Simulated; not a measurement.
## Thermal properties of LiF from its phonons

Computed with DFT PBE, scalar-relativistic, plane waves, PAW. Settings: 420 eV plane-wave cutoff, Γ-centred 12×12×12 mesh, fixed occupations. No spin polarisation. Phonons by linear response, acoustic sum rule imposed.

Relaxed structure:
```
CELL_PARAMETERS angstrom
0.00000 2.03398 2.03398
2.03398 0.00000 2.03398
2.03398 2.03398 0.00000
ATOMIC_POSITIONS crystal
Li 0.00000 0.00000 0.00000
F 0.50000 0.50000 0.50000
```

The cell has the rock salt type, in a space group that the Crystallography Open Database lists for this formula; it was reached from a generator's guess.

Force constants from linear response on a 4×4×4 q mesh, interpolated to a fine mesh.

Phonon density of states, in bins of 10 cm⁻¹:
| bin centre (cm⁻¹) | share of modes (%) |
| --- | --- |
| 5 | 0.0 |
| 15 | 0.0 |
| 25 | 0.0 |
| 35 | 0.0 |
| 45 | 0.1 |
| 55 | 0.1 |
| 65 | 0.1 |
| 75 | 0.2 |
| 85 | 0.2 |
| 95 | 0.3 |
| 105 | 0.4 |
| 115 | 0.4 |
| 125 | 0.6 |
| 135 | 0.7 |
| 145 | 0.8 |
| 155 | 1.0 |
| 165 | 1.2 |
| 175 | 1.5 |
| 185 | 2.0 |
| 195 | 2.8 |
| 205 | 3.1 |
| 215 | 3.3 |
| 225 | 3.4 |
| 235 | 3.6 |
| 245 | 2.7 |
| 255 | 2.8 |
| 265 | 7.2 |
| 275 | 7.2 |
| 285 | 7.3 |
| 295 | 6.1 |
| 305 | 5.8 |
| 315 | 7.5 |
| 325 | 2.4 |
| 335 | 1.7 |
| 345 | 1.9 |
| 355 | 2.6 |
| 365 | 1.5 |
| 375 | 0.6 |
| 385 | 0.2 |
| 395 | 0.1 |
| 405 | 0.3 |
| 415 | 0.5 |
| 425 | 0.7 |
| 435 | 0.9 |
| 445 | 1.0 |
| 455 | 0.8 |
| 465 | 0.8 |
| 475 | 0.8 |
| 485 | 0.8 |
| 495 | 0.8 |
| 505 | 0.8 |
| 515 | 0.9 |
| 525 | 0.9 |
| 535 | 0.9 |
| 545 | 0.9 |
| 555 | 0.9 |
| 565 | 1.0 |
| 575 | 1.0 |
| 585 | 0.8 |
| 595 | 0.6 |
| 605 | 0.5 |
| 615 | 0.2 |

Q: How much zero-point energy does an atom carry?

A: 56.7 meV.

Q: How large are the vibrational entropy and heat capacity at 300 K?

A: S = 2.32 k_B and C_V = 2.49 k_B per atom, 83 % of the Dulong–Petit value.

Q: Tabulate them against temperature.

A:
```
T (K)  F_vib (meV/atom)  S (k_B/atom)  C_V (k_B/atom)
  100              55.9          0.36            0.91
  200              48.3          1.40            2.04
  300              32.2          2.32            2.49
  400               8.8          3.07            2.69
  500             -20.4          3.69            2.80
  600             -54.4          4.20            2.86
  700             -92.6          4.64            2.89
  800            -134.3          5.03            2.92
  900            -179.2          5.38            2.93
 1000            -226.9          5.69            2.95
```

Cost: the PBE phonon run behind this needed 2.1 min (wall time) on one thread of Arm Neoverse V2, with a peak memory of 0.85 GiB. Launch command: `dft run input.yaml --threads 1 --pin off --max-ram 2560MiB --backend cpu --events-out ev --progress --plain --runs-dir out`. The host was shared, and the program was a development build.
